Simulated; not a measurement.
# Polymorphs and borrowed structures of CdTeI₆

CdTeI₆ was placed in 7 structures, borrowed from other compounds or built from prototypes, and relaxed with PBEsol and then r2SCAN+rVV10, symmetry kept. Energies are static, from a final single point; gaps are the least over its mesh and special points. The cells were built from prototypes, so some may not be known phases; spin polarisation is off.

```csv
start,ends in,volume (Å³/atom),"energy, r2SCAN+rVV10 (meV/atom)","gap, r2SCAN+rVV10 (eV)",shaken (PBEsol)
KCrF6 type (No. 148),R-3,42.39,0,1.86,returns (8 atoms)
MgTiF6 type (No. 148),R-3,38.44,15,1.39,returns (8 atoms)
AlSiNi6 type (No. 123),P4/mmm,36.46,375,metal,"distorts, same energy"
LiVF6 type (No. 225),Fm-3m,51.03,224,metal,not tested
TaNbAl6 type (No. 123),P4/mmm,36.44,375,metal,"distorts, same energy"
LaAlH6 type (No. 166),R-3m,51.57,40,1.50,not tested
MgZrF6 type (No. 225),Fm-3m,51.03,224,metal,not tested
```
Energies count from the lowest cell; the last column tells what a randomly displaced small cell does when relaxed without symmetry, which tests only the distortions that fit it.

Of the symmetric cells the lowest is the one started from KCrF6 type (No. 148), which ends in R-3 (No. 148), 15 meV an atom below the next (MgTiF6 type (No. 148)). Other structures, not tried here, could lie lower.

The start from LiVF6 type (No. 225) relaxes into the same structure as MgZrF6 type (No. 225). The start from AlSiNi6 type (No. 123) relaxes into the same structure as TaNbAl6 type (No. 123).

The cells in order of energy (the first three):
- KCrF6 type (No. 148): R-3, 42.39 Å³ an atom. Around Cd lie 6 I at 3.00 Å; around Te lie 6 I at 2.96 Å; around I lie 1 Te at 2.96 Å and 1 Cd at 3.00 Å.
- MgTiF6 type (No. 148): R-3, 38.44 Å³ an atom. Cd is surrounded by 6 I at 2.98 Å; Te is surrounded by 6 I at 2.97 Å; I is surrounded by 1 Te at 2.97 Å and 1 Cd at 2.98 Å.
- LaAlH6 type (No. 166): R-3m, 51.57 Å³ an atom. Around Cd lie 6 I at 3.01 Å; around Te lie 6 I at 2.95 Å; around I lie 1 Te at 2.95 Å and 1 Cd at 3.01 Å.

The lowest symmetric cell:
```yaml
crystal:
  lattice:
    - [6.33409, 3.65699, 2.44004]
    - [-6.33409, 3.65699, 2.44004]
    - [0.00000, -7.31398, 2.44004]
  atoms:
    - { symbol: Cd, position: [0.00000, 0.00000, 0.00000] }
    - { symbol: Te, position: [0.50000, 0.50000, 0.50000] }
    - { symbol: I, position: [0.44208, 0.25205, 0.07084] }
    - { symbol: I, position: [0.25205, 0.07084, 0.44208] }
    - { symbol: I, position: [0.92916, 0.55792, 0.74795] }
    - { symbol: I, position: [0.74795, 0.92916, 0.55792] }
    - { symbol: I, position: [0.55792, 0.74795, 0.92916] }
    - { symbol: I, position: [0.07084, 0.44208, 0.25205] }
```

Spin-orbit coupling is left out, which matters wherever the heavy atoms make up the band edges.

For some runs the program warns that the potential is rough where the density is thin, which bears on the empty states there.

Wall times with 8 atoms in the input: r2SCAN+rVV10 single point (7 runs), 27 to 64 s each; r2SCAN+rVV10 relaxation (7 runs), 60 s to 2.3 min each; PBEsol relaxation (11 runs), 19 s to 4.5 min each. They ran on 4 threads of various Arm Neoverse and Intel Xeon processors. Launch command: `dft run input.yaml --threads 4 --pin off --max-ram 4608MiB --backend cpu --events-out ev --progress --plain --runs-dir out`. The times give a sense of scale, and aren't a controlled comparison. The hosts were shared, so the times are rough. The program was a development build.
